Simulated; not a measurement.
Input and command of a plane-wave DFT calculation:

```yaml
crystal:
  lattice:
    - [1.5502212592, 0.8950206613, 7.1508020144]
    - [-1.5502212592, 0.8950206613, 7.1508020144]
    - [0.0, -1.7900413226, 7.1508020144]
  atoms:
    - { symbol: Ga, position: [0.04681344, 0.04681344, 0.04681344] }
    - { symbol: Ga, position: [0.95353952, 0.95353952, 0.95353952] }
    - { symbol: O, position: [0.75767237, 0.75767237, 0.75767237] }
    - { symbol: O, position: [0.57597467, 0.57597467, 0.57597467] }
basis:
  ecutwfc: 420
kpoints:
  mp_grid: { grid: [6, 6, 6] }
hamiltonian:
  xc: pbe
scf:
  occupations: { method: gaussian, width: 0.1 }
output:
  forces: true
  stress: true
  eigenvalues: true
relax:
  adjacent_minimum: "off"
  f_tol: 0.05
  max_steps: 80
  cell: { stress_tol: 0.5 }
```

```bash
dft run input.yaml --threads 2 --pin off --max-ram 7168MiB --backend cpu --events-out ev --progress --plain --runs-dir out
```

Processor: Arm Neoverse V2, 2 threads, on a host shared with other jobs.

Question: How long does it run, and how much memory does it take?

Answer: About 16 s on 2 threads of Arm Neoverse V2, with other jobs on the host, peak memory 0.37 GiB. It solves 23 bands at 32 k points (the mesh reduced by the symmetry that the task leaves, which can be less than the crystal's) with about 1177 plane waves (on the last cell), in 56 SCF iterations over 8 ionic steps.
